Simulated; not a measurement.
**C: LDA, GGA and meta-GGA on one cell**

How much do pressure and electronic structure of C hang on the functional? The cell is held and solved under LDA, PBEsol, r²SCAN. Some runs scale the volume too.

Program: an electronic-structure code. Level of theory: DFT, scalar-relativistic, functionals as named in each step. These are calculated values, not measurements.

1 further run of the same task is left out (set aside as unsound or not needed).

### 1 The starting structure

It takes space group Fm-3m (No. 225, cubic). Conventional cell: a = 3.086 Å, b = 3.086 Å, c = 3.086 Å, α = 90.00°, β = 90.00°, γ = 90.00°. C (site symmetry m-3m) is surrounded by 12 C at 2.18 Å.

Structure file:

```
C
1.0
     0.00000    1.54296    1.54296
     1.54296    0.00000    1.54296
     1.54296    1.54296    0.00000
C
1
Direct
  0.00000 0.00000 0.00000
```

### 2 LDA, LAPW

The input, input.yaml:

```yaml
crystal:
  lattice:
    - [0.0, 1.5429626004, 1.5429626004]
    - [1.5429626004, 0.0, 1.5429626004]
    - [1.5429626004, 1.5429626004, 0.0]
  atoms:
    - { symbol: C, position: [0.0, 0.0, 0.0] }
kpoints:
  mp_grid: { grid: [16, 16, 16] }
  band_path:
    path:
      - [0.0, 0.0, 0.0]
      - [0.5, 0.0, 0.5]
      - [0.625, 0.25, 0.625]
      - [0.375, 0.375, 0.75]
      - [0.0, 0.0, 0.0]
      - [0.5, 0.5, 0.5]
      - [0.5, 0.25, 0.75]
      - [0.5, 0.0, 0.5]
    npoints: 5
scf:
  occupations: { method: fermi_dirac, width: 0.03 }
hamiltonian:
  xc: lda
  pseudopotentials: { kind: all_electron, lapw: { basis_error: 0.0005 } }
output:
  forces: true
  stress: true
  eigenvalues: true
```

Standard output, cut to the lines that bear on the results:

```text
LAPW: plane waves up to 8.475 Å⁻¹, error target 5.0e-4 eV per atom; small_component_spin mean_spin; C in spheres of 1.091 Å, 6 of its electrons in bands, Dirac shells []
[...]
Pseudopotentials: kind: all_electron
Pseudopotential: C, LAPW, valence charge 6, Koelling and Harmon's equation, gaussian nucleus
Functional definition: SPW92
[...]
Crystal: 1 atoms, lattice volume = 7.347 Å³
Basis set: ecut = 273.64789581765433 eV, 65 PW (Γ), exchange–correlation at level 2
Bands: 7, of which v1, the nominal top of the filled ones, is band 3 counted from 1 (2 counted from 0)
Symmetry: 48 space group operations
Space group: Fm-3m (ITA 225), of the structure as read, at distance tolerance 1.9e-5 Å
k-points: 145 of 4096
[...]
SCF iter   1: F=—  HF=-1024.314045 eV  |F-HF|=—  |Δ(HF+E_count)|=         —  Δρ=8.78e-3  dr2=3.05e-3  ethr=5.04e-5  ⟨swp⟩=3.7  Hψ=9089  notcnv=0
[...]
SCF iter   4: F=-1024.311018 eV  HF=-1024.311018 eV  |F-HF|=1.52e-9  |Δ(HF+E_count)|=   6.20e-7  Δρ=7.63e-6  dr2=1.14e-9  ethr=2.33e-7  ⟨swp⟩=2.0  Hψ=2757  notcnv=0
[...]
NSCF: frozen V_eff on 36 k-points
SCF converged after 4 iterations
Free energy (F): -1024.311018 eV
[...]
E sigma→0 (E₀):  -1024.310257 eV
Entropy (-TS):   -0.001522 eV (-1.522 meV/atom)
Fermi energy:    10.403740 eV
[...]
--- Forces (eV/Å), atoms counted from 1 ---
  atom   1  C     -0.00000000    -0.00000000     0.00000000
[...]
--- Stress (GPa, compression-positive) ---
      -10.090342       0.000000      -0.000000
        0.000000     -10.090342       0.000000
       -0.000000       0.000000     -10.090342
  P = ⅓ Tr σ = -10.0903 GPa (-100.903 kbar)
--- Band table (eV; the first three rows and the last of 145) ---
  k-point 0: bands = ["-255.2538", "-8.1968", "18.1713", "18.1713", "18.1713", "40.2950", "40.2950"]
[...]
```

Wall time 1.7 s (1 thread, shared host).

This run gives: pressure -10.09 GPa; no gap.

### 3 LDA, PAW

Edit input.yaml of step 2 so:

```diff
@@ -24,3 +24,3 @@
   xc: lda
-  pseudopotentials: { kind: all_electron, lapw: { basis_error: 0.0005 } }
+  pseudopotentials: { kind: paw }
 output:
@@ -29 +29,2 @@
   eigenvalues: true
+  efg: { contact_densities: true }
```

Standard output, cut to the lines that bear on the results:

```text
[...]
Pseudopotentials: kind: paw
Pseudopotential: C, paw, valence charge 4, recommended cutoff 420 eV (normal)
[... 1 set-up line as earlier in the session ...]
[...]
Crystal: 1 atoms, lattice volume = 7.347 Å³
Basis set: ecut = 420 eV, 137 PW (Γ)
Bands: 6, of which v1, the nominal top of the filled ones, is band 2 counted from 1 (1 counted from 0)
[... 2 set-up lines as earlier in the session ...]
k-points: 145 of 4096
[...]
SCF iter   1: F=—  HF=-238.344230 eV  |F-HF|=—  |Δ(HF+E_count)|=         —  Δρ=2.36e-3  dr2=8.40e-5  ethr=1.77e-3  ⟨swp⟩=5.4  Hψ=6765  notcnv=0
[...]
SCF iter   6: F=-238.344028 eV  HF=-238.344028 eV  |F-HF|=4.26e-9  |Δ(HF+E_count)|=   2.13e-8  Δρ=1.23e-5  dr2=7.19e-9  ethr=1.37e-9  ⟨swp⟩=2.3  Hψ=2812  notcnv=0
[...]
NSCF: frozen V_eff on 36 k-points
SCF converged after 6 iterations
Free energy (F): -238.344028 eV
[...]
E sigma→0 (E₀):  -238.343267 eV
Entropy (-TS):   -0.001522 eV (-1.522 meV/atom)
Fermi energy:    10.155180 eV
[...]
--- Forces (eV/Å), atoms counted from 1 ---
  atom   1  C      0.00000000     0.00000000    -0.00000000
[...]
--- Stress (GPa, compression-positive) ---
      -10.098849      -0.000000      -0.000000
       -0.000000     -10.098849      -0.000000
        0.000000       0.000000     -10.098849
  P = ⅓ Tr σ = -10.0988 GPa (-100.988 kbar)
--- PAW observables at the nuclei: V_zz in 10²¹ V/m², potentials from the cell's mean, atoms counted from 1 ---
  atom   1  C  V_zz =    +0.000000   η = 0.0000   by run symmetry: forbidden
            electrostatic potential = -414.729220 V   contact ρ = 862.781976 e/Å³
--- Band table (eV; the first three rows and the last of 145) ---
  k-point 0: bands = ["-8.4479", "17.9276", "17.9276", "17.9276", "40.0522", "40.0522"]
[...]
```

Wall time 0.77 s (1 thread, shared host).

In short: pressure -10.10 GPa; no gap.

### 4 LDA, LAPW, volume × 1.04

The input, input.yaml:

```yaml
crystal:
  lattice:
    - [0.0, 1.5632670684, 1.5632670684]
    - [1.5632670684, 0.0, 1.5632670684]
    - [1.5632670684, 1.5632670684, 0.0]
  atoms:
    - { symbol: C, position: [0.0, 0.0, 0.0] }
kpoints:
  mp_grid: { grid: [16, 16, 16] }
scf:
  occupations: { method: fermi_dirac, width: 0.03 }
hamiltonian:
  xc: lda
  pseudopotentials: { kind: all_electron, lapw: { basis_error: 0.0005 } }
output:
  forces: true
  stress: true
  eigenvalues: true
```

Standard output, cut to the lines that bear on the results:

```text
LAPW: plane waves up to 8.374 Å⁻¹, error target 5.0e-4 eV per atom; small_component_spin mean_spin; C in spheres of 1.105 Å, 6 of its electrons in bands, Dirac shells []
[...]
[... 3 set-up lines as earlier in the session ...]
[...]
Crystal: 1 atoms, lattice volume = 7.641 Å³
Basis set: ecut = 267.16896687123943 eV, 65 PW (Γ), exchange–correlation at level 2
Bands: 7, of which v1, the nominal top of the filled ones, is band 3 counted from 1 (2 counted from 0)
[... 1 set-up line as earlier in the session ...]
Space group: Fm-3m (ITA 225), of the structure as read, at distance tolerance 2.0e-5 Å
k-points: 145 of 4096
[...]
SCF iter   1: F=—  HF=-1024.291482 eV  |F-HF|=—  |Δ(HF+E_count)|=         —  Δρ=8.07e-3  dr2=2.61e-3  ethr=4.31e-5  ⟨swp⟩=3.7  Hψ=9111  notcnv=0
[...]
SCF iter   4: F=-1024.287280 eV  HF=-1024.287280 eV  |F-HF|=1.19e-9  |Δ(HF+E_count)|=   1.06e-6  Δρ=6.65e-6  dr2=9.61e-10  ethr=3.12e-7  ⟨swp⟩=2.0  Hψ=2758  notcnv=0
[...]
SCF converged after 4 iterations
Free energy (F): -1024.287280 eV
[...]
E sigma→0 (E₀):  -1024.286434 eV
Entropy (-TS):   -0.001692 eV (-1.692 meV/atom)
Fermi energy:    9.759390 eV
[...]
--- Forces (eV/Å), atoms counted from 1 ---
  atom   1  C     -0.00000000     0.00000000    -0.00000000
[...]
--- Stress (GPa, compression-positive) ---
      -15.600168       0.000000      -0.000000
        0.000000     -15.600168       0.000000
       -0.000000       0.000000     -15.600168
  P = ⅓ Tr σ = -15.6002 GPa (-156.002 kbar)
--- Band table (eV; the first three rows and the last of 145) ---
  k-point 0: bands = ["-255.8835", "-8.3271", "17.2428", "17.2428", "17.2428", "39.1499", "39.1499"]
[...]
```

It took 1.6 s on 1 thread, shared host.

In short: pressure -15.60 GPa; no gap.

### 5 LDA, PAW, volume × 1.04

Edit input.yaml of step 4 so:

```diff
@@ -13,3 +13,3 @@
   xc: lda
-  pseudopotentials: { kind: all_electron, lapw: { basis_error: 0.0005 } }
+  pseudopotentials: { kind: paw }
 output:
@@ -18 +18,2 @@
   eigenvalues: true
+  efg: { contact_densities: true }
```

Standard output, cut to the lines that bear on the results:

```text
[...]
[... 3 set-up lines as earlier in the session ...]
[...]
Crystal: 1 atoms, lattice volume = 7.641 Å³
Basis set: ecut = 420 eV, 169 PW (Γ)
Bands: 6, of which v1, the nominal top of the filled ones, is band 2 counted from 1 (1 counted from 0)
[... 2 set-up lines as earlier in the session ...]
k-points: 145 of 4096
[...]
SCF iter   1: F=—  HF=-238.320467 eV  |F-HF|=—  |Δ(HF+E_count)|=         —  Δρ=2.35e-3  dr2=8.79e-5  ethr=1.77e-3  ⟨swp⟩=5.5  Hψ=6737  notcnv=0
[...]
SCF iter   6: F=-238.320235 eV  HF=-238.320235 eV  |F-HF|=9.58e-9  |Δ(HF+E_count)|=   5.07e-8  Δρ=1.78e-5  dr2=1.60e-8  ethr=2.50e-9  ⟨swp⟩=3.5  Hψ=2247  notcnv=0
[...]
SCF converged after 6 iterations
Free energy (F): -238.320235 eV
[...]
E sigma→0 (E₀):  -238.319387 eV
Entropy (-TS):   -0.001696 eV (-1.696 meV/atom)
Fermi energy:    9.520636 eV
[...]
--- Forces (eV/Å), atoms counted from 1 ---
  atom   1  C      0.00000000    -0.00000000     0.00000000
[...]
--- Stress (GPa, compression-positive) ---
      -15.574845      -0.000000      -0.000000
        0.000000     -15.574845       0.000000
       -0.000000       0.000000     -15.574845
  P = ⅓ Tr σ = -15.5748 GPa (-155.748 kbar)
--- PAW observables at the nuclei: V_zz in 10²¹ V/m², potentials from the cell's mean, atoms counted from 1 ---
  atom   1  C  V_zz =    -0.000000   η = 0.0000   by run symmetry: forbidden
            electrostatic potential = -414.103460 V   contact ρ = 862.922677 e/Å³
--- Band table (eV; the first three rows and the last of 145) ---
  k-point 0: bands = ["-8.5686", "16.9989", "16.9989", "16.9989", "38.9132", "38.9132"]
[...]
```

It took 0.58 s on 1 thread, shared host.

Result: pressure -15.57 GPa; no gap.

### 6 PBEsol, LAPW

The input, input.yaml:

```yaml
crystal:
  lattice:
    - [0.0, 1.5429626004, 1.5429626004]
    - [1.5429626004, 0.0, 1.5429626004]
    - [1.5429626004, 1.5429626004, 0.0]
  atoms:
    - { symbol: C, position: [0.0, 0.0, 0.0] }
kpoints:
  mp_grid: { grid: [16, 16, 16] }
  band_path:
    path:
      - [0.0, 0.0, 0.0]
      - [0.5, 0.0, 0.5]
      - [0.625, 0.25, 0.625]
      - [0.375, 0.375, 0.75]
      - [0.0, 0.0, 0.0]
      - [0.5, 0.5, 0.5]
      - [0.5, 0.25, 0.75]
      - [0.5, 0.0, 0.5]
    npoints: 5
scf:
  occupations: { method: fermi_dirac, width: 0.03 }
hamiltonian:
  xc: pbesol
  pseudopotentials: { kind: all_electron, lapw: { basis_error: 0.0005 } }
output:
  forces: true
  stress: true
  eigenvalues: true
```

Standard output, cut to the lines that bear on the results:

```text
LAPW: plane waves up to 8.464 Å⁻¹, error target 5.0e-4 eV per atom; small_component_spin mean_spin; C in spheres of 1.091 Å, 6 of its electrons in bands, Dirac shells []
[...]
[... 2 set-up lines as earlier in the session ...]
Functional definition: PBEsol
[...]
Crystal: 1 atoms, lattice volume = 7.347 Å³
Basis set: ecut = 272.9408295317319 eV, 65 PW (Γ), exchange–correlation at level 2
Bands: 7, of which v1, the nominal top of the filled ones, is band 3 counted from 1 (2 counted from 0)
[... 2 set-up lines as earlier in the session ...]
k-points: 145 of 4096
[...]
SCF iter   1: F=—  HF=-1028.141065 eV  |F-HF|=—  |Δ(HF+E_count)|=         —  Δρ=8.44e-3  dr2=2.59e-3  ethr=4.27e-5  ⟨swp⟩=3.7  Hψ=9128  notcnv=0
[...]
SCF iter   4: F=-1028.137431 eV  HF=-1028.137431 eV  |F-HF|=1.28e-9  |Δ(HF+E_count)|=   2.58e-6  Δρ=5.81e-6  dr2=6.97e-10  ethr=2.56e-7  ⟨swp⟩=2.0  Hψ=2757  notcnv=0
[...]
NSCF: frozen V_eff on 36 k-points
SCF converged after 4 iterations
Free energy (F): -1028.137431 eV
[...]
E sigma→0 (E₀):  -1028.136681 eV
Entropy (-TS):   -0.001500 eV (-1.500 meV/atom)
Fermi energy:    10.576808 eV
[...]
--- Forces (eV/Å), atoms counted from 1 ---
  atom   1  C     -0.00000000     0.00000000     0.00000000
[...]
--- Stress (GPa, compression-positive) ---
       -7.014486       0.000000      -0.000000
        0.000000      -7.014486       0.000000
       -0.000000       0.000000      -7.014486
  P = ⅓ Tr σ = -7.0145 GPa (-70.145 kbar)
--- Band table (eV; the first three rows and the last of 145) ---
  k-point 0: bands = ["-256.5911", "-8.1741", "18.5090", "18.5090", "18.5090", "40.3441", "40.3441"]
[...]
```

It took 1.7 s on 1 thread, shared host.

Read from it: pressure -7.01 GPa; no gap.

### 7 PBEsol, PAW

Edit input.yaml of step 6 so:

```diff
@@ -24,3 +24,3 @@
   xc: pbesol
-  pseudopotentials: { kind: all_electron, lapw: { basis_error: 0.0005 } }
+  pseudopotentials: { kind: paw }
 output:
@@ -29 +29,2 @@
   eigenvalues: true
+  efg: { contact_densities: true }
```

Standard output, cut to the lines that bear on the results:

```text
[...]
[... 3 set-up lines as earlier in the session ...]
[...]
Crystal: 1 atoms, lattice volume = 7.347 Å³
Basis set: ecut = 420 eV, 137 PW (Γ), exchange–correlation on 30×30×30 points (8 copies of the dense FFT grid, shifted against one another)
Bands: 6, of which v1, the nominal top of the filled ones, is band 2 counted from 1 (1 counted from 0)
[... 2 set-up lines as earlier in the session ...]
k-points: 145 of 4096
[...]
SCF iter   1: F=—  HF=-242.207621 eV  |F-HF|=—  |Δ(HF+E_count)|=         —  Δρ=5.44e-3  dr2=1.23e-3  ethr=1.77e-3  ⟨swp⟩=5.4  Hψ=6764  notcnv=0
[...]
SCF iter   6: F=-242.206808 eV  HF=-242.206808 eV  |F-HF|=4.04e-10  |Δ(HF+E_count)|=   2.97e-8  Δρ=3.98e-6  dr2=7.54e-10  ethr=1.80e-9  ⟨swp⟩=1.6  Hψ=2807  notcnv=0
[...]
NSCF: frozen V_eff on 36 k-points
SCF converged after 6 iterations
Free energy (F): -242.206808 eV
[...]
E sigma→0 (E₀):  -242.206058 eV
Entropy (-TS):   -0.001501 eV (-1.501 meV/atom)
Fermi energy:    10.329166 eV
[...]
--- Forces (eV/Å), atoms counted from 1 ---
  atom   1  C      0.00000000     0.00000000     0.00000000
[...]
--- Stress (GPa, compression-positive) ---
       -7.028071       0.000000       0.000000
       -0.000000      -7.028071       0.000000
        0.000000      -0.000000      -7.028071
  P = ⅓ Tr σ = -7.0281 GPa (-70.281 kbar)
--- PAW observables at the nuclei: V_zz in 10²¹ V/m², potentials from the cell's mean, atoms counted from 1 ---
  atom   1  C  V_zz =    -0.000000   η = 0.0000   by run symmetry: forbidden
            electrostatic potential = -414.475800 V   contact ρ = 871.981125 e/Å³
--- Band table (eV; the first three rows and the last of 145) ---
  k-point 0: bands = ["-8.4226", "18.2643", "18.2643", "18.2643", "40.1036", "40.1036"]
[...]
```

Wall time 0.79 s (1 thread, shared host).

This run gives: pressure -7.03 GPa; no gap.

### 8 PBEsol, LAPW, volume × 0.96

The input, input.yaml:

```yaml
crystal:
  lattice:
    - [0.0, 1.5221091981, 1.5221091981]
    - [1.5221091981, 0.0, 1.5221091981]
    - [1.5221091981, 1.5221091981, 0.0]
  atoms:
    - { symbol: C, position: [0.0, 0.0, 0.0] }
kpoints:
  mp_grid: { grid: [16, 16, 16] }
scf:
  occupations: { method: fermi_dirac, width: 0.03 }
hamiltonian:
  xc: pbesol
  pseudopotentials: { kind: all_electron, lapw: { basis_error: 0.0005 } }
output:
  forces: true
  stress: true
  eigenvalues: true
```

Standard output, cut to the lines that bear on the results:

```text
LAPW: plane waves up to 8.569 Å⁻¹, error target 5.0e-4 eV per atom; small_component_spin mean_spin; C in spheres of 1.076 Å, 6 of its electrons in bands, Dirac shells []
[...]
[... 3 set-up lines as earlier in the session ...]
[...]
Crystal: 1 atoms, lattice volume = 7.053 Å³
Basis set: ecut = 279.7727964710021 eV, 65 PW (Γ), exchange–correlation at level 2
Bands: 7, of which v1, the nominal top of the filled ones, is band 3 counted from 1 (2 counted from 0)
[... 2 set-up lines as earlier in the session ...]
k-points: 145 of 4096
[...]
SCF iter   1: F=—  HF=-1028.146721 eV  |F-HF|=—  |Δ(HF+E_count)|=         —  Δρ=9.13e-3  dr2=3.00e-3  ethr=4.96e-5  ⟨swp⟩=3.7  Hψ=9107  notcnv=0
[...]
SCF iter   4: F=-1028.144172 eV  HF=-1028.144172 eV  |F-HF|=1.48e-9  |Δ(HF+E_count)|=   1.77e-6  Δρ=6.40e-6  dr2=7.41e-10  ethr=1.94e-7  ⟨swp⟩=2.0  Hψ=2756  notcnv=0
[...]
SCF converged after 4 iterations
Free energy (F): -1028.144172 eV
[...]
E sigma→0 (E₀):  -1028.143389 eV
Entropy (-TS):   -0.001565 eV (-1.565 meV/atom)
Fermi energy:    11.268983 eV
[...]
--- Forces (eV/Å), atoms counted from 1 ---
  atom   1  C     -0.00000000    -0.00000000    -0.00000000
[...]
--- Stress (GPa, compression-positive) ---
       -0.145668       0.000000      -0.000000
        0.000000      -0.145668       0.000000
       -0.000000       0.000000      -0.145668
  P = ⅓ Tr σ = -0.1457 GPa (-1.457 kbar)
--- Band table (eV; the first three rows and the last of 145) ---
  k-point 0: bands = ["-255.9171", "-8.0346", "19.5167", "19.5167", "19.5167", "41.5677", "41.5677"]
[...]
```

It took 1.5 s on 1 thread, shared host.

This run gives: pressure -0.15 GPa; no gap.

### 9 PBEsol, PAW, volume × 0.96

Edit input.yaml of step 8 so:

```diff
@@ -13,3 +13,3 @@
   xc: pbesol
-  pseudopotentials: { kind: all_electron, lapw: { basis_error: 0.0005 } }
+  pseudopotentials: { kind: paw }
 output:
@@ -18 +18,2 @@
   eigenvalues: true
+  efg: { contact_densities: true }
```

Standard output, cut to the lines that bear on the results:

```text
[...]
[... 3 set-up lines as earlier in the session ...]
[...]
Crystal: 1 atoms, lattice volume = 7.053 Å³
Basis set: ecut = 420 eV, 137 PW (Γ), exchange–correlation on 30×30×30 points (8 copies of the dense FFT grid, shifted against one another)
Bands: 6, of which v1, the nominal top of the filled ones, is band 2 counted from 1 (1 counted from 0)
[... 2 set-up lines as earlier in the session ...]
k-points: 145 of 4096
[...]
SCF iter   1: F=—  HF=-242.214314 eV  |F-HF|=—  |Δ(HF+E_count)|=         —  Δρ=5.62e-3  dr2=1.21e-3  ethr=1.77e-3  ⟨swp⟩=5.2  Hψ=6746  notcnv=0
[...]
SCF iter   6: F=-242.213565 eV  HF=-242.213565 eV  |F-HF|=4.17e-11  |Δ(HF+E_count)|=   1.01e-8  Δρ=1.34e-6  dr2=7.98e-11  ethr=6.41e-10  ⟨swp⟩=1.6  Hψ=2834  notcnv=0
[...]
SCF converged after 6 iterations
Free energy (F): -242.213565 eV
[...]
E sigma→0 (E₀):  -242.212784 eV
Entropy (-TS):   -0.001562 eV (-1.562 meV/atom)
Fermi energy:    11.011060 eV
[...]
--- Forces (eV/Å), atoms counted from 1 ---
  atom   1  C     -0.00000000    -0.00000000     0.00000000
[...]
--- Stress (GPa, compression-positive) ---
       -0.189011       0.000000      -0.000000
       -0.000000      -0.189011       0.000000
        0.000000       0.000000      -0.189011
  P = ⅓ Tr σ = -0.1890 GPa (-1.890 kbar)
--- PAW observables at the nuclei: V_zz in 10²¹ V/m², potentials from the cell's mean, atoms counted from 1 ---
  atom   1  C  V_zz =    -0.000000   η = 0.0000   by run symmetry: forbidden
            electrostatic potential = -415.144298 V   contact ρ = 871.823610 e/Å³
--- Band table (eV; the first three rows and the last of 145) ---
  k-point 0: bands = ["-8.2936", "19.2592", "19.2592", "19.2592", "41.3157", "41.3157"]
[...]
```

Wall time 0.6 s (1 thread, shared host).

This run gives: pressure -0.19 GPa; no gap.

### 10 r²SCAN, LAPW

The input, input.yaml:

```yaml
crystal:
  lattice:
    - [0.0, 1.5429626004, 1.5429626004]
    - [1.5429626004, 0.0, 1.5429626004]
    - [1.5429626004, 1.5429626004, 0.0]
  atoms:
    - { symbol: C, position: [0.0, 0.0, 0.0] }
kpoints:
  mp_grid: { grid: [16, 16, 16] }
  band_path:
    path:
      - [0.0, 0.0, 0.0]
      - [0.5, 0.0, 0.5]
      - [0.625, 0.25, 0.625]
      - [0.375, 0.375, 0.75]
      - [0.0, 0.0, 0.0]
      - [0.5, 0.5, 0.5]
      - [0.5, 0.25, 0.75]
      - [0.5, 0.0, 0.5]
    npoints: 5
scf:
  occupations: { method: fermi_dirac, width: 0.03 }
hamiltonian:
  xc: r2scan
  pseudopotentials: { kind: all_electron, lapw: { basis_error: 0.0005 } }
output:
  forces: true
  stress: true
  eigenvalues: true
```

Standard output, cut to the lines that bear on the results:

```text
LAPW: plane waves up to 8.469 Å⁻¹, error target 5.0e-4 eV per atom; small_component_spin mean_spin; C in spheres of 1.091 Å, 6 of its electrons in bands, Dirac shells []
[...]
[... 2 set-up lines as earlier in the session ...]
Functional definition: r2SCAN
[...]
Crystal: 1 atoms, lattice volume = 7.347 Å³
Basis set: ecut = 273.2866458350026 eV, 65 PW (Γ), exchange–correlation at level 3
Bands: 7, of which v1, the nominal top of the filled ones, is band 3 counted from 1 (2 counted from 0)
[... 2 set-up lines as earlier in the session ...]
k-points: 145 of 4096
[...]
SCF iter   1: F=—  HF=-1032.758257 eV  |F-HF|=—  |Δ(HF+E_count)|=         —  Δρ=8.65e-3  dr2=2.77e-3  dr2_τ=1.61e-3  ethr=4.59e-5  ⟨swp⟩=3.5  Hψ=8932  notcnv=0
[...]
the basis was enlarged: its passes take 275.7 KiB over the memory plan, 1 of 1 planned eigensolver slots
SCF iter   5: F=-1032.781570 eV  HF=-1032.781570 eV  |F-HF|=3.22e-8  |Δ(HF+E_count)|=   1.04e-6  Δρ=2.44e-6  dr2=1.57e-10  dr2_τ=2.05e-9  ethr=2.02e-11  ⟨swp⟩=3.9  Hψ=3301  notcnv=0
[...]
NSCF: frozen V_eff on 36 k-points
SCF converged after 5 iterations
Free energy (F): -1032.781570 eV
[...]
E sigma→0 (E₀):  -1032.780726 eV
Entropy (-TS):   -0.001688 eV (-1.688 meV/atom)
Fermi energy:    10.630637 eV
[...]
--- Forces (eV/Å), atoms counted from 1 ---
  atom   1  C     -0.00000000     0.00000000    -0.00000000
[...]
--- Stress (GPa, compression-positive) ---
        1.973306       0.000000      -0.000000
        0.000000       1.973306       0.000000
       -0.000000       0.000000       1.973306
  P = ⅓ Tr σ = 1.9733 GPa (19.733 kbar)
--- Band table (eV; the first three rows and the last of 145) ---
  k-point 0: bands = ["-261.9164", "-9.2647", "19.1868", "19.1868", "19.1868", "41.7419", "41.7419"]
[...]
```

It took 2.2 s on 1 thread, shared host.

In short: pressure 1.97 GPa; no gap.

(Continued in part 2 of 2.)
